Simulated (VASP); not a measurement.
Set up this calculation in VASP 6.6.1, as the native input.

```
Task                   : work function
Functional             : PBE
Potentials or basis    : VASP PAW PBE potentials, release 64 (Na_pv, F)
Cutoff                 : 520 eV
k mesh                 : 8 × 8 × 1
Occupations            : gaussian, width 0.03 eV
Spin                   : no spin polarisation
Dipole correction      : yes
Further INCAR settings : ALGO = Normal; EDIFF = 1e-07
```

The structure of NaF lies in POSCAR:

```
NaF
1.0
    3.3190602400      0.0000000000      0.0000000000
    0.0000000000      3.3190602400      0.0000000000
    0.0000000000      0.0000000000     25.7346500000
Na F
6 6
Direct
    0.0000000000      0.0000000000      0.2720068100
    0.5000000000      0.5000000000      0.3632040800
    0.0000000000      0.0000000000      0.4544013600
    0.5000000000      0.5000000000      0.5455986400
    0.0000000000      0.0000000000      0.6367959200
    0.5000000000      0.5000000000      0.7279931900
    0.5000000000      0.5000000000      0.2720068100
    0.0000000000      0.0000000000      0.3632040800
    0.5000000000      0.5000000000      0.4544013600
    0.0000000000      0.0000000000      0.5455986400
    0.5000000000      0.5000000000      0.6367959200
    1.0000000000      1.0000000000      0.7279931900
```

The cell was built by a generator and needn't be a form met in nature.

The input as run:

INCAR

```
  PREC = Accurate
  ENCUT = 520
  EDIFF = 1E-7
  ISMEAR = 0
  SIGMA = 0.03
  LREAL = False
  LASPH = True
  NELM = 80
  ALGO = Normal
  ISIF = 2
  LWAVE = False
  LCHARG = True
  LDIPOL = True
  IDIPOL = 3
  DIPOL = 0.5 0.5 0.500
  GGA = PE
  LVHAR = True
  LVACPOTAV = True
  KPAR = 4
```

KPOINTS

```
Automatic mesh
0
Gamma
  8 8 1
```

Potentials or basis: VASP PAW PBE potentials, release 64 (Na_pv, F).

Launch:

```console
$ cat potpaw_PBE.64/Na_pv/POTCAR potpaw_PBE.64/F/POTCAR > POTCAR
$ mpirun -np 4 vasp_std > vasp.out
```

Results of the run:

```
Largest force                          : 0.087 eV/Å
Band gap on the k mesh                 : 5.57 eV, direct
Ionisation potential of the upper face : 6.65 eV
```

Wall time 100 s on 4 MPI ranks on Intel(R) Xeon(R) Platinum 8488C (Sapphire Rapids) (shared host), peak memory 0.47 GiB a rank.
